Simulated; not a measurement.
The calculation used DFT PBE, scalar-relativistic, plane waves, PAW. Settings: cutoff 420 eV, Γ-centred meshes spaced at most about 0.3 Å⁻¹, and about 0.25 Å⁻¹ or finer for metals (2π included), Gaussian smearing. No spin polarisation.

Temperature and zero-point effects are left out.

Problem. Order these relaxed structures of GeSb3Te by energy, lowest first, with the energy over the lowest of them.
A.

```
CELL_PARAMETERS angstrom
3.25399 1.87869 4.39904
-3.25399 1.87869 4.39904
0.00000 -3.75739 4.39904
ATOMIC_POSITIONS crystal
Ge 0.50000 0.50000 0.50000
Sb 0.50000 0.50000 0.00000
Sb 0.00000 0.50000 0.50000
Sb 0.50000 0.00000 0.50000
Te 0.00000 0.00000 0.00000
```

B.

```
CELL_PARAMETERS angstrom
5.69402 0.00000 0.00000
0.00000 5.69402 0.00000
0.00000 0.00000 5.69402
ATOMIC_POSITIONS crystal
Ge 0.50000 0.50000 0.50000
Sb 0.50000 0.00000 0.00000
Sb 0.00000 0.50000 0.00000
Sb 0.00000 0.00000 0.50000
Te 0.00000 0.00000 0.00000
```

C.

```
CELL_PARAMETERS angstrom
4.33305 0.00000 0.00000
0.00000 4.33305 0.00000
0.00000 0.00000 7.89404
ATOMIC_POSITIONS crystal
Ge 0.50000 0.50000 0.72694
Sb 0.50000 0.50000 0.10129
Sb 0.00000 0.50000 0.47359
Sb 0.50000 0.00000 0.47359
Te 0.00000 0.00000 0.99249
```

D.

```
CELL_PARAMETERS angstrom
5.36209 0.00000 0.00000
0.00000 5.36209 0.00000
0.00000 0.00000 5.36209
ATOMIC_POSITIONS crystal
Ge 0.50000 0.50000 0.50000
Sb 0.50000 0.50000 0.00000
Sb 0.50000 0.00000 0.50000
Sb 0.00000 0.50000 0.50000
Te 0.00000 0.00000 0.00000
```

Solution. C (0 meV/atom), A (121 meV/atom), D (418 meV/atom), B (814 meV/atom). Forms: C P4mm; A R-3m; D antiperovskite type, Pm-3m; B antiperovskite type, Pm-3m. Counting all near atoms (for each partner element, those within 1.25 times its shortest distance or 1.15 times the sum of covalent radii, where it is the nearest in units of that sum or under 1.3; a plus sign parts groups by distance over the sum of covalent radii; the shortest distance is added where it exceeds 1.18 times the sum of covalent radii; a slash parts the counts of unlike sites): C has Ge 5, Sb 5/6+2, Te 4; A has Ge 6, Sb 8, Te 6; D has Ge 6, Sb 2, Te 12 from 3.8 Å; B has Ge 12 from 4.0 Å, Sb 2, Te 6. All come from invented guesses. Even the lowest of the cells shown lies +0.20 eV/atom against the elements.

Weakly bound directions are ill-defined at this level, which has no dispersion term (P4mm), and this can change margins and order among such cells. These runs have no spin–orbit coupling, which can matter for Sb and Te. Cells relaxed within their symmetry can be saddle points. Some types were kept out of the candidates beforehand, so the set may lack a known form.
